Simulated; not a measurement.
Computed with an electronic-structure code (plane waves, PAW, 420 eV cutoff): PBE, scalar-relativistic, no spin polarisation, 8×8×8 k-mesh, Gaussian smearing of 0.05 eV; PAW files: the program's generated set soft_2.

A crystal of composition XSb, relaxed at this level of theory, gives this pattern between 10° and 80°.

Cu Kα1 powder pattern (kinematic, no thermal factors).
```tsv
2θ (°)	relative intensity
21.71	100
25.12	8
35.83	79
42.28	55
44.26	3
51.57	14
56.59	24
58.20	4
64.39	30
68.82	18
75.93	9
```

Problem. Which lattice and cell does the pattern come from?

Solution. Cubic, space group F-43m (No. 216), a = 7.083 Å, b = 7.083 Å, c = 7.083 Å, α = 90.00°, β = 90.00°, γ = 90.00°. The line positions fix the lattice at most, not the space group, and lines under 1 % of the strongest aren't listed; this is the group of the computed cell.

A compound XSb has these computed properties.

```
Band gap                                              : zero (metallic)
Density of states at the Fermi level                  : 1.2 states/(eV·atom)
Bader charges                                         : X 1.49; Sb -1.49 e
f electrons (orthogonalised atomic orbitals)          : X 0.42
Formation energy from the elements (0 K, uncorrected) : -0.05 eV/atom
Bulk modulus (Birch–Murnaghan)                        : 47 GPa
Pressure derivative B0′                               : 4.3
```

Sites: X on 4a, Sb on 4d.

Problem. Which element is X?
A. Ac
B. Pa
C. Th
D. Ra

Solution. C. X is Th, so the compound is ThSb.

This is a trial structure; measured cells of the compound in the Crystallography Open Database are in space group Fm-3m (rock salt).

These numbers lack spin–orbit coupling. The cell is a metal with an odd number of electrons, and spin polarisation wasn't tried.

Cost: 8 of the runs behind this (PBE single point; inputs of 2 atoms) took 2.9 to 23 s of wall time each (median 3 s), on 2 threads of Arm Neoverse V1. Launch command: `dft run input.yaml --threads 2 --pin off --max-ram 3072MiB --backend cpu --events-out ev --progress --plain --runs-dir out`. The hosts were shared with other jobs. The program was a development build.
